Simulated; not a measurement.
# Structures of Ba₂ZnBi₂: which is lowest?

Plane-wave DFT with scalar-relativistic PAW potentials, cutoff 420 eV, Γ-centred meshes chosen by cell and gap, Gaussian smearing with energies taken to zero width. Every cell was relaxed (cell and atoms) in a run of its own, within the symmetry of its start. Functional: PBE.

Relaxed structures (starts from databases or built by putting these elements on another compound's sites):
A. I4/mmm, 5 atoms in the computed cell, a = 6.864 Å, c = 14.011 Å; sites (symmetry × multiplicity) Ba -4m2 × 4, Zn 4/mmm × 2, Bi 4mm × 4; start: built
B. P-3m1, 5 atoms in the computed cell, a = 5.952 Å, c = 9.053 Å; sites (symmetry × multiplicity) Ba 3m. × 2, Zn -3m. × 1, Bi 3m. × 2; start: built

Q: Rank them by energy. Could pressure change the order?

A:
| structure | group | E − E(lowest) (meV/atom) | V (Å³/atom) | gap on mesh (eV) |
| --- | --- | --- | --- | --- |
| A | I4/mmm | 0.0 | 66.02 | 0.99 |
| B | P-3m1 | 105 | 55.56 | 0.15 |

A is lowest, 105 meV/atom under B. B is denser by 10.46 Å³/atom, so pressure favours it: ΔE/ΔV, with ΔE in eV and 1 eV/Å³ = 160.2 GPa, gives about 1.6 GPa for equal enthalpy if both cells were rigid, a rough figure since the two compress differently. Other structures may lie lower than all of these, and vibrations aren't counted.

Spin-orbit coupling is left out, which matters for the bands of heavy elements. For Tl, Pb and Bi spin-orbit coupling shifts energies too.

Time and hardware: of two timed runs behind this (PBE cell relaxation; inputs of 5 atoms), the shorter took 53 s of wall time and the longer 69 s, on one thread of Arm Neoverse V1. Launch command: `dft run input.yaml --threads 1 --pin off --max-ram 2560MiB --backend cpu --events-out ev --progress --plain --runs-dir out`. The hosts were shared with other jobs. The program was a development build.
